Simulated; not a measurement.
# Structure optimisation: tantalum, omega (AlB2-type)

Computed with an electronic-structure code, DFT, PBE, plane waves (420 eV) with PAW, scalar-relativistic.

k-point mesh 8×8×11, Fermi-Dirac smearing 0.1 eV, no spin polarisation. Cell and atoms relax.

Starting structure:

```yaml
crystal:
  lattice:
    - [4.6735112553, 0.0, 0.0]
    - [-2.3367556276, 4.047379472, 0.0]
    - [0.0, 0.0, 2.8648623995]
  atoms:
    - { symbol: Ta, position: [0.0, 0.0, 0.0] }
    - { symbol: Ta, position: [0.3333333333, 0.6666666667, 0.5] }
    - { symbol: Ta, position: [0.6666666667, 0.3333333333, 0.5] }
hamiltonian:
  xc: pbe
  pseudopotentials:
    kind: paw
    paw:
      Ta: "pseudopotentials/Ta.paw"
basis:
  ecutwfc: 420
  fft_grid_basis: typed
kpoints:
  mp_grid: { grid: [8, 8, 11], shift: [0, 0, 0] }
magnetization:
  spin_polarized: false
scf:
  occupations: { method: fermi_dirac, width: 0.1 }
relax:
  max_steps: 60
  f_tol: 0.01
  cell: {}
```

**Question.** The pressure at the start is 6.5 GPa. By how much does the volume change?

**Answer.** From 18.06 to 18.65 Å³ per atom, 3.2 %. The final cell has a = 4.864 Å, c = 2.731 Å (c/a = 0.561).

**Question.** How much energy does the relaxation gain?

**Answer.** 98.5 meV per atom.

Path of the relaxation (the plane waves are chosen anew near the end, which can shift the energy a little):

```tsv
step	E − E(final) (meV/atom)	V (Å³/atom)	P (GPa)	max force (eV/Å)
0	98.49	18.063	6.49	0.000
1	5.76	19.062	-3.88	0.000
2	0.70	18.724	-0.75	0.000
3	0.49	18.644	0.02	0.000
4	0.00	18.644	0.04	0.000
5	0.00	18.649	0.00	0.000
6	0.00	18.649	0.00	0.000
```

The PBE relaxation behind this (3 atoms in its input) took 50 s of wall time on one thread of Intel Xeon Platinum 8259CL (Skylake/Cascade Lake). Launch command: `dft run input.yaml --threads 1 --pin off --max-ram 3584MiB --backend cpu --events-out ev --progress --plain --runs-dir out`. The host was shared with other jobs. The program was a development build.
